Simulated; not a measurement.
**TlI: a single-point run**

Wanted: a converged single-point run for TlI, and a check of what comes out. The structure is shown as the input types it. The cell is built on a prototype (zincblende) and needn't be the phase found in nature.

Method: density functional or hybrid calculation with the settings of its input, plane waves (as first typed).

### 1 Starting point

It takes space group F-43m (No. 216, cubic). The conventional cell has a = 7.887 Å, b = 7.887 Å, c = 7.887 Å, α = 90.00°, β = 90.00°, γ = 90.00°. Tl (site symmetry -43m) is surrounded by 4 I at 3.42 Å. Around I (site symmetry -43m) lie 4 Tl at 3.42 Å.

As a file:

```
CELL_PARAMETERS angstrom
0.00000 3.94330 3.94330
3.94330 0.00000 3.94330
3.94330 3.94330 0.00000
ATOMIC_POSITIONS crystal
Tl 0.00000 0.00000 0.00000
I 0.25000 0.25000 0.25000
```

### 2 The run

input.yaml

```yaml
crystal:
  lattice:
    - [0.0, 3.9433031815, 3.9433031815]
    - [3.9433031815, 0.0, 3.9433031815]
    - [3.9433031815, 3.9433031815, 0.0]
  atoms:
    - { symbol: Tl, position: [0.0, 0.0, 0.0] }
    - { symbol: I, position: [0.25, 0.25, 0.25] }
kpoints:
  mp_grid: { grid: [4, 4, 4] }
hamiltonian:
  xc: pbesol
scf:
  occupations: { method: fixed }
  n_extra_bands: 4
  convergence: { dr2_threshold: 0.01 }
  max_iter: 89
output:
  forces: true
  stress: true
  eigenvalues: true
```

The run is started by

```console
$ dft run input.yaml --threads 4 --pin off --max-ram 3686MiB --backend cpu --events-out ev --progress --plain --runs-dir out
```

What happens when this is run?

This run ends as converged, with warnings (force scf threshold loose, stress scf threshold loose). Its log warns: «scf.convergence.dr2_threshold = 1e-2 eV is looser than this run's default, which is 1e-7 eV or tighter. The error in the forces grows as the threshold's square root ...»

The threshold asked is loose, but the program put off the close and ended at dr2 = 1.3e-8, so little accuracy was lost here.

The test: delete scf.convergence.dr2_threshold (the default then holds).

Cost: of two timed runs behind this (inputs of 2 atoms), the shorter took 1.3 s of wall time and the longer 1.4 s, on 4 threads of Arm Neoverse N1. Among them: PBEsol single point, 1.3 s. The hosts were shared, so the times are rough. The program was a development build.
